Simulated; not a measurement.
# LaGe2: from a guess to a relaxed structure

Where does this trial cell of LaGe2 go when cell and atoms are let free?

Method: DFT PBE, scalar-relativistic, plane waves, PAW.

### 1 The system as given

Symmetry: Fm-3m, No. 225, cubic system. The conventional cell has a = 6.250 Å, b = 6.250 Å, c = 6.250 Å, α = 90.00°, β = 90.00°, γ = 90.00°. Around La (site symmetry m-3m) lie 8 Ge at 2.71 Å. Around Ge (site symmetry -43m) lie 4 La at 2.71 Å.

Structure file:

```cif
data_structure
_symmetry_space_group_name_H-M 'P 1'
_symmetry_Int_Tables_number 1
_cell_length_a 4.4192
_cell_length_b 4.4192
_cell_length_c 4.4192
_cell_angle_alpha 60.000
_cell_angle_beta 60.000
_cell_angle_gamma 60.000
_cell_volume 61.03
loop_
_atom_site_label
_atom_site_type_symbol
_atom_site_fract_x
_atom_site_fract_y
_atom_site_fract_z
_atom_site_occupancy
La1 La 0.00000 0.00000 0.00000 1
Ge1 Ge 0.25000 0.25000 0.25000 1
Ge2 Ge 0.75000 0.75000 0.75000 1
```

A structure generator made this guess: species swapped into a database cell of LiO2 (Fm-3m, No. 225), with La on the Li sites and Ge on the O sites. The dimensions are guesses.

### 2 The guess as it stands, on a coarse mesh

The input, input.yaml:

```yaml
crystal:
  lattice:
    - [0.0, 3.1248692, 3.1248692]
    - [3.1248692, 0.0, 3.1248692]
    - [3.1248692, 3.1248692, 0.0]
  atoms:
    - { symbol: La, position: [0.0, 0.0, 0.0] }
    - { symbol: Ge, position: [0.25, 0.25, 0.25] }
    - { symbol: Ge, position: [0.75, 0.75, 0.75] }
basis:
  ecutwfc: 420
kpoints:
  mp_grid: { grid: [6, 6, 6] }
hamiltonian:
  xc: pbe
scf:
  occupations: { method: gaussian, width: 0.1 }
  lower_state_search: "off"
output:
  forces: true
  stress: true
  eigenvalues: true
```

On the command line:

```sh
$ dft run input.yaml --threads 1 --pin off --max-ram 2560MiB --backend cpu --events-out ev --progress --plain --runs-dir out
```

Further runs follow: rough relaxation on the coarse mesh; final relaxation.

**Question.** What will these runs give? Wanted: conventional cell; volume; energy over the elements; gap on the mesh.

**Answer**, as computed:

| quantity | value |
| --- | --- |
| symmetry at the end (tolerance 0.05 Å) | space group Fm-3m (No. 225) |
| conventional cell | a = 7.031 Å, b = 7.031 Å, c = 7.031 Å, α = 90.00°, β = 90.00°, γ = 90.00° |
| volume | 28.96 Å³/atom |
| energy over the elements | -0.09 eV/atom |
| gap on the mesh | none (metal) |

The space group Fm-3m (No. 225) is kept, and the volume per atom grows by 42.4 % from the first guess. A negative formation energy is needed for stability but isn't enough; other structures and compounds were not set against it here. No finished test with a distortion of lower symmetry is shown, so the end may be a saddle point. Spin-orbit coupling is left out for La.

Wall time of the runs with 3 atoms in the input, where recorded: PBE single point, 1.8 s; PBE cell relaxation (2 runs), 16 to 35 s each. They ran on one thread of Intel Xeon Platinum 8259CL (Skylake/Cascade Lake). This isn't a like-for-like benchmark. The hosts were shared, and the program was a development build.
